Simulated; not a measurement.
The calculation used an electronic-structure code, DFT PBE, scalar-relativistic, plane waves, PAW. The screen uses 420 eV, coarse Γ-centred meshes (up to 0.6 Å⁻¹ on the start cell), Gaussian smearing of 0.2 eV, tolerances of 0.08 eV/Å and 0.8 GPa and 16 steps at most, with the symmetry of each start kept. Magnetic atoms start with parallel moments. Energies are free energies per atom, good to about 0.1 eV/atom between metallic cells, end volumes are rough, and groups of ends are read at 0.1 Å.

Two unrelaxed guesses for Li2RuBr3:

A.

```
Li Ru Br
1.0
     4.31718    0.00000    0.00000
    -2.15859    3.73878    0.00000
     0.00000    0.00000    7.23318
Li Ru Br
2 1 3
Cartesian
  2.1586 1.2463 5.0683
  0.0000 2.4925 2.1649
  0.0000 0.0000 0.0000
  2.1586 1.2463 2.5043
  0.0000 2.4925 4.7289
  0.0000 0.0000 3.6166
```

B.

```
Li Ru Br
1.0
    -3.28834    3.28834    3.90153
     3.28834   -3.28834    3.90153
     3.28834    3.28834   -3.90153
Li Ru Br
2 1 3
Cartesian
  0.0000 3.2883 0.0000
  3.2883 0.0000 0.0000
  0.0000 0.0000 3.9015
  0.0000 3.2883 1.9508
  3.2883 0.0000 1.9508
  0.0000 0.0000 0.0000
```

Question: Does the order of the two change on relaxation?

Answer: As given, B is lower by 0.30 eV/atom. Relaxed, A is lower by 0.58 eV/atom, so the order turns round. A goes from P-3m1 at 19.5 Å³/atom to P-3m1 at 21.0 Å³/atom and gains 1.30 eV/atom. B goes from I4/mmm at 28.1 Å³/atom to I4/mmm at 23.6 Å³/atom and gains 0.42 eV/atom. The closest pair in A goes from Li–Br at 2.52 Å to Li–Br at 2.72 Å. The closest pair in B goes from Li–Br at 1.95 Å to Li–Br at 2.36 Å. At the end: counting Br atoms around Li and Ru (those within 1.25 times the shortest such distance or 1.15 times the sum of covalent radii; a plus sign parts nearer from farther groups; the shortest distance is added where it is long for a bond), A has Li 6, Ru 6 and B has Li 2+2, Ru 12 from 3.6 Å.

Other magnetic orders may lie lower.

Cost: of two of the runs behind this (PBE cell relaxation; inputs of 6 atoms), the shorter needed 17 s of wall time and the longer 21 s, on one thread of AMD EPYC 9R45 (Zen 5). Launch command: `dft run input.yaml --threads 1 --pin off --max-ram 2560MiB --backend cpu --events-out ev --progress --plain --runs-dir out`. The hosts were shared, so the times are rough. The program was a development build.
